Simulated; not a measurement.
CoS$_{2}$ (Fm-3m)

Level of theory: DFT PBE, scalar-relativistic, plane waves, PAW.

Cutoff 420 eV; k points 14×14×14 on the computed 3-atom cell (Γ-centred); Gaussian smearing, width 0.10 eV; no spin polarisation.

The structure is relaxed at this level of theory with its symmetry kept, and needn't be the ground state of this composition.

```xyz
3
Lattice="0.0000 2.7964 2.7964 2.7964 0.0000 2.7964 2.7964 2.7964 0.0000" Properties=species:S:1:pos:R:3 pbc="T T T"
Co    0.0000    0.0000    0.0000
S     1.3982    1.3982    1.3982
S     4.1946    4.1946    4.1946
```

```json
{
  "Space group": "Fm-3m (No. 225)",
  "Volume per atom": "14.58 Å³",
  "Formation energy from the elements' standard states (uncorrected)": "+0.052 eV/atom",
  "Kohn–Sham band gap": "none (metal)",
  "Density of states at the Fermi level": "1.5 states/eV per cell",
  "Orbital (Löwdin) character within 0.5 eV of the Fermi level": "Co 3d 57 %, S 3p 35 %",
  "Bader charge by site (e)": "Co (1 in the cell) 0.63, S (2 in the cell) -0.31"
}
```

A magnetic start lost its moments in a first run, so spin was left out; other magnetic orders weren't tried.

The cell was found from a structure generator's guess, not taken from experiment. Löwdin shares on free-atom orbitals overweight diffuse shells.

Wall-clock times with 3 atoms in the input, where recorded: PBE single point (2 runs), 3.8 to 31 s each; PBE cell relaxation, 24 s. They ran on one thread of Arm Neoverse V1. Launch command: `dft run input.yaml --threads 1 --pin off --max-ram 2048MiB --backend cpu --events-out ev --progress --plain --runs-dir out`. Each time covers all that its run computed. The hosts were shared, and the program was a development build.
